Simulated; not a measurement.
# Competing defect configurations in cubic perovskite SrSnO3, charge 0

Calculated with an electronic-structure code (density functional theory, PAW, plane waves); no spin–orbit coupling unless a column names it. Supercell Sr8TiSn7O24, charge 0, a = 8.117 Å, b = 8.117 Å, c = 8.117 Å, α = 90.00°, β = 90.00°, γ = 90.00°, the single k point (¼, ¼, ¼) without its symmetry partners. All starts hold the same atoms, so total energies compare directly. Each was relaxed with PBEsol in a fixed cell; other functionals are single points on PBEsol atoms.

Starts (places in fractions of the cell):
- start 1: Ti started on a Sr site and Sr started on a Sn site, 3.51 Å apart on the ideal sites at (0.500, 0.500, 0.500; 0.250, 0.250, 0.250)
- start 2: Ti started on a Sn site at (0.250, 0.250, 0.250)

Which start is likely to end lowest, and by about how much?

PBEsol: start 2, by 4.08 eV over the next; HSE06: start 2, by 4.31 eV over the next.

```tsv
start	PBEsol energy above the lowest (eV)	HSE06 energy above the lowest (eV)	moment (μB; PBEsol, HSE06)	nearest atoms at the end (Å)
start 1	4.08	4.31	0 (no spin)	O 1.81, O 1.85, O 1.86, O 1.91
start 2	0.00	0.00	0 (no spin)	O 1.99, O 1.99, O 1.99, O 1.99
```

The functionals agree on the lowest. By HSE06 the Boltzmann weight of the second against the lowest is about 2e-22 at 1000 K, before site counts and vibrations.

Nearest atoms count from the first placed atom, else from the first vacant site. Each end is a point of small forces, not tested as a minimum, and a lower structure may exist that no start reached. The ideal cubic host may itself distort, and open points of one kind can be equal by symmetry.

Wall time of the runs with 40 atoms in the input: PBEsol relaxation (2 runs), 31 to 72 s each; HSE06 single point (2 runs), 86 to 97 s each. They ran on 7 threads of Arm Neoverse V2. Launch command: `dft run in.yaml --threads 7 --pin off --max-ram 13300MiB --runs-dir r --events-out ev --progress --plain`. Each time covers all that its run computed. The machines were shared with other jobs. The program was a development build.
